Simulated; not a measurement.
The elements of this relaxed trial crystal are hidden behind letters.

```
lattice vectors (Å)
   5.8349    0.0000    0.0000
   0.0000    5.8349    0.0000
   0.0000    0.0000    5.8349
fractional positions
X 0.0000 0.0000 0.0000
Z 0.5000 0.0000 0.0000
Z 0.0000 0.5000 0.0000
Z 0.0000 0.0000 0.5000
Q 0.2328 0.2328 0.2328
Q 0.2328 0.7672 0.7672
Q 0.7672 0.7672 0.2328
Q 0.7672 0.2328 0.7672
```

The calculation used an electronic-structure code, DFT PBE, scalar-relativistic, plane waves, PAW. Settings of the last relaxation (8-atom cell): 420 eV, 6×6×6 k points, Gaussian smearing of 0.02 eV, no spin polarisation.

```
Space group                              : P-43m (No. 215)
Conventional cell                        : a = 5.835 Å
Volume per atom                          : 24.83 Å³
Density                                  : 4.36 g/cm³
Energy over the elements                 : −0.616 eV/atom
Gap on the 6×6×6 mesh of the 8-atom cell : 1.37 eV
```

Energies are uncorrected and count from the elements' standard states at the same level.

Task: X is an s-block element of period 2, Z is a d-block element of period 4 and Q is a p-block element of period 4. Which elements are they?

Result: X = Be, Z = Zn, Q = Se, so the formula is BeZn3Se4. Density times volume gives a mean mass of 4.36 × 24.83/1.6605 = 65.2 u per atom, and this set has 65.1 u. Around Be lie 4 Se at 2.35 Å and 6 Zn at 2.92 Å; Zn is surrounded by 4 Se at 2.47 Å and 2 Be at 2.92 Å; Se is surrounded by 1 Be at 2.35 Å and 3 Zn at 2.47 Å. Other sets within the hints have nearly the same mass, so mass alone doesn't settle it; this one was computed.

Kohn–Sham gaps at this level usually fall short of measured ones. A structure relaxed within its symmetry needn't be a true minimum. Another cell of the same search, in I-42m, lies 108 meV/atom lower, so this cell isn't the stable form at this level.

Time and hardware: 3 of the runs behind this (PBE cell relaxation; inputs of 8 atoms) needed 20 s to 4.1 min of wall time each, on one thread of Intel Xeon at 2.7 GHz. Launch command: `dft run input.yaml --threads 1 --pin off --max-ram 2560MiB --backend cpu --events-out ev --progress --plain --runs-dir out`. The hosts were shared with other jobs. The program was a development build.
